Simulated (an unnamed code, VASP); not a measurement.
# SiC (V_Si-V_C (Si site 2) axial) in two plane-wave programs, part 3 of 3

Aim: how closely do two programs agree when they are given the same cell, functional and k mesh? The cell is taken from a series of runs on this material, whose earlier steps may have relaxed, scaled, displaced or heated it; both programs get it as it stands.

VASP 6.6.1 and the unnamed code.

So far. Step 6 (VASP: single point, PBE, pair 2): The run ends at a pressure of -0.31 GPa, with forces up to 0.40 eV/Å.

## (9) VASP: single point, PBE, pair 3

Level of this step: PBE, spin-polarised from a ferromagnetic start; plane waves and PAW (Si, C) (VASP).

The same cell, functional, mesh and smearing now go to VASP, with its own data sets.

INCAR

```
SYSTEM = SiC
PREC = Accurate
ENCUT = 520
EDIFF = 1E-06
NELM = 200
ISMEAR = -1
SIGMA = 0.01
LREAL = Auto
ALGO = Normal
GGA = PE
NBANDS = 256
ISPIN = 2
MAGMOM = -0 -0 0 0 0 0 0 0 0 0 0 0 0 -0 -0 0 0 0 0 0 0 0 0 0 -0 -0 -0 -0 0 0 0 0 0 0 0 0 -0 0 -0 0 -0 -0 0 0 0 0 0 0 0 0 0.03 0.03 0 0 0 0 -0 0 0 0 0 0 0 0.03 0.03 0.02 0 0.02 0 0 -0 0 -0 0 0.03 0.29 0.03 0 0.02 0 0 0 0 -0 0 -0 0.26 0 0.26 0 0 0 0 0
LORBIT = 11
LWAVE = .FALSE.
LCHARG = .FALSE.
ISIF = 2
NUPDOWN = 2
LASPH = .TRUE.
GGA_COMPAT = .FALSE.
NCORE = 2
```

POSCAR

```
SiC
1.0
    9.2824133794      5.3592039794      0.0000000000
   -9.2824134800      5.3592038053      0.0000000000
    0.0000000000      0.0000000000     10.1291978199
Si C
47 47
Direct
    0.9992069756      0.9992468278      0.5006769456
    0.1669880595      0.3337409785      0.5006953070
[... 6 atom lines left out ...]
    0.3360995585      0.3353586827      0.7479458484
    0.9988620293      0.9986251263      0.0002726420
    0.1672481292      0.3338610051      0.0003447061
    0.3321478506      0.1662206174      0.0005633571
[... 6 atom lines left out ...]
    0.9966523757      0.6655864784      0.7479488115
[... 2 atom lines left out ...]
    0.0005650973      0.5004099174      0.0005664055
    0.1654636356      0.8329784961      0.0003424934
    0.3338388331      0.6661234470      0.0002786177
[... 1 atom line left out ...]
    0.6663602242      0.3347331252      0.5017647168
[... 1 atom line left out ...]
    0.4989919468      0.3330285657      0.2516680173
[... 2 atom lines left out ...]
    0.5004592303      0.1697823297      0.7483387554
[... 1 atom line left out ...]
    0.8322889039      0.3356572543      0.7483397810
    0.5005628019      0.0016450537      0.0002703700
    0.6663702676      0.3345293523      0.0025790635
    0.8321496374      0.1674270147      0.0002734909
    0.5005260196      0.4998582619      0.5042850450
[... 1 atom line left out ...]
    0.8321709518      0.6656659005      0.5041957475
[... 1 atom line left out ...]
    0.6663411004      0.6670144122      0.2518228951
    0.8337170277      0.5003765191      0.2516648555
    0.5013292684      0.6637710682      0.7479961229
    0.8313332028      0.8287740705      0.7480024992
    0.4990940405      0.4993035847      0.0015631058
    0.6663371056      0.8336110248      0.0005322452
    0.8336371187      0.6665724002      0.0016299158
[... 3 atom lines left out ...]
    0.9988161577      0.9998611778      0.6877068890
[... 1 atom line left out ...]
    0.3320161591      0.1659899167      0.6872996661
[... 5 atom lines left out ...]
    0.3348926012      0.3331028385      0.9376814003
[... 3 atom lines left out ...]
    0.0007147128      0.5003204209      0.6872972271
[... 5 atom lines left out ...]
    0.9977914877      0.6645467552      0.9376859731
[... 3 atom lines left out ...]
    0.6663553459      0.3347530221      0.1878342579
[... 1 atom line left out ...]
    0.4994708740      0.0002584567      0.6875794049
    0.6664008174      0.3212143276      0.6824328438
    0.8332478098      0.1671078986      0.6875767527
    0.4993868974      0.3332978624      0.4381781357
[... 2 atom lines left out ...]
    0.5000906467      0.1702644443      0.9377642720
[... 1 atom line left out ...]
    0.8326323198      0.3365146603      0.9377630648
    0.5007758051      0.5000002138      0.1872443167
[... 1 atom line left out ...]
    0.8319271007      0.6655688768      0.1872718185
    0.4889595260      0.4988685995      0.6844132670
    0.6663455559      0.8335544005      0.6873967907
    0.8438262358      0.6762939462      0.6843379727
[... 1 atom line left out ...]
    0.6663504172      0.6665460211      0.4385902634
    0.8333327576      0.5002585076      0.4381624164
    0.5023373150      0.6662711846      0.9376635533
    0.8303334605      0.8302316372      0.9376668021
```

KPOINTS

```
Automatic mesh
0
Gamma
1 1 1
0 0 0
```

Potentials, in the order of the species: Si and C (PBE family, release 64).

Command:

```
$ mpirun -np 8 vasp_gam
```

Numbers of over 12 decimals in the logs are rounded to 6 here.

Log:

```text
[... set-up lines as in an earlier step ...]
 entering main loop
       N       E                     dE             d eps       ncg     rms          rms(c)
DAV:   1     0.224231953521E+04    0.22423E+04   -0.19510E+05  1024   0.140E+03
DAV:   2    -0.531099959070E+03   -0.27734E+04   -0.25942E+04  1328   0.279E+02
DAV:   3    -0.778440504171E+03   -0.24734E+03   -0.24416E+03  1248   0.806E+01
DAV:   4    -0.785090034509E+03   -0.66495E+01   -0.66203E+01  1256   0.147E+01
[...]
DAV:  16    -0.699921603535E+03   -0.46009E-05   -0.87490E-06  1184   0.559E-03    0.626E-03
DAV:  17    -0.699921605820E+03   -0.22845E-05   -0.23291E-06   824   0.305E-03    0.271E-03
DAV:  18    -0.699921606739E+03   -0.91927E-06   -0.53777E-07   608   0.147E-03
   1 F= -.69992161E+03 E0= -.69992161E+03  d E =-.320456E-13  mag=     2.0000
```

Hardware: 8 MPI ranks of Intel Xeon 6975P-C (Granite Rapids), shared host.

From OUTCAR (step 9):

```text
  FREE ENERGIE OF THE ION-ELECTRON SYSTEM (eV)
  ---------------------------------------------------
  free  energy   TOTEN  =      -699.9216067388 eV

  energy  without entropy=     -699.9216067388  energy(sigma->0) =     -699.92160674

 magnetization (x)
# of ion       s       p       d       tot
------------------------------------------
    1       -0.000  -0.000   0.000  -0.001
    2       -0.000  -0.000   0.000  -0.001
    3       -0.000   0.000   0.000  -0.000
    4       -0.000   0.000   0.000  -0.000
    5       -0.000   0.000   0.000  -0.000
    6       -0.000   0.000   0.000  -0.000
    7       -0.001   0.006   0.000   0.005
    8       -0.000   0.001   0.000   0.000
    9       -0.001  -0.002   0.000  -0.003
   10        0.000   0.001   0.000   0.001
   11        0.000   0.001   0.000   0.001
   12       -0.000   0.000   0.000  -0.000
   13       -0.000   0.000   0.000  -0.000
[...]
--------------------------------------------------
tot          0.072   0.943   0.000   1.014
```

The run ends at a pressure of -0.39 GPa, with forces up to 0.52 eV/Å.

## (10) Side by side

The two programs side by side:

```csv
quantity,unnamed code,VASP,difference
"total moment, fixed by the input (μB)",2.00,2.00,0.00
moment on C76 (μB),0.29,0.28,+0.02
moment on C89 (μB),0.26,0.25,+0.01
moment on C87 (μB),0.26,0.25,+0.01
```

Forces on 10 of the 94 atoms, those with the largest forces and the largest differences (eV/Å; atoms numbered as in POSCAR):

```csv
atom,"unnamed code x, y, z","VASP x, y, z"
Si9,"0.144, -0.452, 0.213","0.144, -0.451, 0.213"
Si19,"0.452, 0.100, 0.211","0.452, 0.100, 0.209"
Si37,"0.074, 0.039, -0.474","0.074, 0.039, -0.472"
Si39,"0.003, -0.079, -0.463","0.003, -0.077, -0.460"
Si43,"-0.320, 0.289, 0.170","-0.319, 0.290, 0.170"
Si44,"-0.399, 0.133, 0.166","-0.399, 0.133, 0.165"
Si45,"-0.086, 0.012, 0.236","-0.090, 0.009, 0.241"
C81,"-0.040, 0.030, -0.041","-0.046, 0.025, -0.048"
C83,"-0.046, 0.019, -0.040","-0.042, 0.028, -0.047"
C93,"0.112, -0.022, -0.082","0.110, -0.011, -0.089"
```

The forces differ by 2.8 meV/Å r.m.s., which is 3.1 % of the r.m.s. force of 0.091 eV/Å (both taken over all components).

## (11) What came out

```yaml
r_m_s_force_difference_single_point_pbe_pair_1: 2.4 meV/Å
r_m_s_force_difference_single_point_pbe_pair_2: 2.8 meV/Å
r_m_s_force_difference_single_point_pbe_pair_3: 2.8 meV/Å
```

What this shows: The r.m.s. force difference is 2.8 meV/Å (single point, PBE, pair 3), within the 12 meV/Å picked in this series as the mark of a large difference. 1 further pair of this series is not shown here. Such differences can come from data sets, numerical settings and the points named under the comparisons, not from the functional's error against experiment.

[Lines on the potential files, build, host, timing and source positions are cut from VASP's logs without a mark.]

[Logs are printed without paths, hosts, clocks, repeated set-up lines and the standing remarks that a program may print on its own settings, such as how far it seeks lower states.]

[Hosts, paths, dates, database ids (printed as entryN), source tags and the programs' standing remarks are cut or masked in the printed files.]

[VASP runs that did not converge can be left out without a line of their own.]
